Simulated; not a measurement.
Nb started on a Si site and Nb started on a Si site, 7.36 Å apart on the ideal sites in α-quartz SiO2, 72 atoms, charge 0

All numbers come from an electronic-structure code (PAW, plane waves, no spin–orbit coupling) at the single k point (¼, ¼, ¼) without its symmetry partners. The atoms were relaxed with PBEsol in a fixed cell; other functionals are single points on those atoms unless said otherwise. The valence top and gap of the host come from its small cell on a dense mesh, with the band extrema sought between the mesh points, lined up by the mean potential, PBEsol gap 5.72 eV, HSE06 gap 7.67 eV.

Relaxed structure:

```xyz
72
Lattice="9.9016 0.0000 0.0000 -4.9508 8.5751 0.0000 0.0000 0.0000 10.8859" Properties=species:S:1:pos:R:3 pbc="T T T"
Si    2.2948    0.1502    2.0178
Si   -2.6868    8.4855    7.3301
Si   -0.2113    4.1967    1.8864
Si   -0.1803    4.4390    7.4608
Si    2.2373    8.4881    1.7658
Si    2.4536    8.5449    7.1386
Si    4.9282    4.2558    1.6958
Si    4.7121    4.2014    7.2078
Si    8.6809    1.8769    3.5897
Si   -1.1258    1.9802    9.0277
Si   -3.6027    6.2674    3.5845
Si    6.2048    6.1652    9.0323
Si    3.8603    2.1762    3.6158
Si    3.7193    1.9740    9.0518
Si    1.2426    6.2609    3.6089
Si    1.3853    6.4656    9.0591
Si    1.3020    2.3082    0.0171
Si   -1.1748    6.5958    5.4597
Si    6.2554    2.2114   10.8154
Si    6.2989    2.2497    5.4384
Si    3.8234    6.5358   10.8821
Si    3.7785    6.4990    5.3721
Nb    1.3896    2.4008    5.4587
Nb   -1.0853    6.6869    0.0147
O     1.3703    1.1914    1.1936
O     1.2477    1.0539    6.7932
O    -1.2284    5.3391    1.3486
O    -1.1058    5.4786    6.6359
O     6.2868    1.0853    1.1034
O     6.3897    1.0969    6.5745
O     3.9123    5.3819    1.1315
O     3.8097    5.3731    6.5461
O     2.9880    0.8337    3.3237
O     3.1715    0.5211    8.5466
O     0.6943    4.8081    3.1041
O     0.5122    5.1238    8.7665
O     8.0241    0.5110    3.0211
O     8.3236    0.5920    8.3218
O     5.8463    4.8790    2.8792
O     5.5484    4.7998    8.4626
O     2.9625    3.0867    4.6123
O     2.7519    2.5659   10.2177
O     0.2749    6.8537    4.7741
O     0.4880    7.3756   10.0565
O     7.7670    2.4881    4.7928
O     7.7259    2.3769   10.1829
O     5.2490    6.6639    4.7397
O     5.2923    6.7736   10.2378
O     0.2788    1.5814    4.1322
O     0.3185    1.7777    9.7269
O    -2.1582    6.0656    4.2832
O    -2.1964    5.8697    9.5735
O     5.2800    1.7623    4.2705
O     5.2036    1.7804    9.6590
O     2.7264    6.0665    4.2167
O     2.8051    6.0505    9.7130
O    -1.1305    2.9691    2.3967
O    -1.0860    3.1758    7.9258
O    -3.5633    7.4630    2.4825
O    -3.6076    7.2595    7.8415
O     4.0579    3.0050    2.2436
O     3.7654    2.9961    7.7755
O     1.2902    7.2828    2.3324
O     1.5825    7.2950    7.6873
O     0.7688    3.6912    0.6856
O     1.0408    3.9244    6.5302
O    -1.4358    8.2099    1.0867
O    -1.7085    7.9785    6.1285
O     5.8701    3.6744    0.5172
O     5.7583    3.6226    6.1056
O     3.2836    7.9088    0.6639
O     3.3940    7.9623    5.9593
```

Chemical potentials μ are those of reference phases of the elements at zero temperature by the same functional (the usual solids, diamond for C, grey Sn, and the molecules H2, N2, O2, F2, Cl2, Br2 and S8).

```tsv
functional	E(defect) − E(host) − Σ nμ + q·E_VBM (eV)	monopole (eV)	alignment (eV)	formation energy at E_F = VBM (eV)	moment (μB)	wall time, shared host
PBEsol	5.64	0.00	0.00	5.64	2.0	18 s on NVIDIA GB200 (relaxation)
```

Estimate the formation energy and moment that HSE06 gives on these atoms.

5.19 eV at E_F = VBM, moment 2.0 μB.

HSE06 one-electron levels near the gap (the ten most localised at most), from the host's valence top:

| level (eV) | spin | filling | atoms sharing it | element of the atom with most weight |
| --- | --- | --- | --- | --- |
| 4.29 | up | 1.00 | 4.3 | Nb |
| 4.30 | up | 1.00 | 4.3 | Nb |
| 7.12 | up | 0.00 | 4.7 | Nb |
| 7.15 | up | 0.00 | 4.7 | Nb |
| 7.46 | down | 0.00 | 4.7 | Nb |
| 7.48 | down | 0.00 | 4.8 | Nb |
| 7.51 | down | 0.00 | 5.2 | Nb |
| 7.56 | down | 0.00 | 4.6 | Nb |
| 7.91 | up | 0.00 | 5.0 | Nb |
| 7.96 | up | 0.00 | 5.0 | Nb |

All elements are taken at their own reference at once; growth conditions shift these energies, within the limits that competing phases set.

One k point and a cell of this size can leave errors of several tenths of an eV in such numbers.
